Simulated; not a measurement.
Method: DFT PBE, scalar-relativistic, plane waves, PAW. All cells share a 420 eV cutoff and Γ-centred k meshes spaced at most about 0.3 Å⁻¹ (about 0.25 or finer for metals, 2π included). No spin polarisation.

All energies are static (0 K, no zero-point motion).

Question: Which of these relaxed structures of GaSb3 is the lowest in energy?
A.

```cif
data_structure
_symmetry_space_group_name_H-M 'P4/mmm'
_symmetry_Int_Tables_number 123
_cell_length_a 4.8425
_cell_length_b 4.8425
_cell_length_c 4.4840
_cell_angle_alpha 90.000
_cell_angle_beta 90.000
_cell_angle_gamma 90.000
_cell_volume 105.15
loop_
_atom_site_label
_atom_site_type_symbol
_atom_site_symmetry_multiplicity
_atom_site_Wyckoff_symbol
_atom_site_fract_x
_atom_site_fract_y
_atom_site_fract_z
_atom_site_occupancy
Ga1 Ga 1 a 0.00000 0.00000 0.00000 1
Sb1 Sb 2 e 0.00000 0.50000 0.50000 1
Sb2 Sb 1 c 0.50000 0.50000 0.00000 1
```

B.

```cif
data_structure
_symmetry_space_group_name_H-M 'Cmmm'
_symmetry_Int_Tables_number 65
_cell_length_a 6.0435
_cell_length_b 6.3369
_cell_length_c 5.6444
_cell_angle_alpha 90.000
_cell_angle_beta 90.000
_cell_angle_gamma 90.000
_cell_volume 216.16
loop_
_atom_site_label
_atom_site_type_symbol
_atom_site_symmetry_multiplicity
_atom_site_Wyckoff_symbol
_atom_site_fract_x
_atom_site_fract_y
_atom_site_fract_z
_atom_site_occupancy
Ga1 Ga 2 b 0.50000 0.00000 0.00000 1
Sb1 Sb 4 j 0.50000 0.74956 0.50000 1
Sb2 Sb 2 a 0.00000 0.00000 0.00000 1
```

Answer: B. The other, A, lies 80 meV/atom higher. Forms: B Cmmm; A P4/mmm. Counting Sb atoms around Ga (those within 1.25 times the shortest such distance or 1.15 times the sum of covalent radii; the shortest distance is added where it is long for a bond): B has Ga 8; A has Ga 12 from 3.3 Å. B holds Sb–Sb nets (shortest 3.02 Å); in A the shortest Sb–Sb distance is 3.30 Å, near bonding range too. Both come from invented guesses. The lowest form computed isn't among them: it has space group Im-3m (No. 229), 27.6 Å³/atom and lies 45 meV/atom below the best shown. Even the lowest of the cells shown lies +0.11 eV/atom against the elements.

Spin–orbit coupling, which can matter for Sb, is left out. Cells relaxed within their symmetry can be saddle points. Some structure types and database cells were kept out of the candidates from the start, so a known form may be missing.
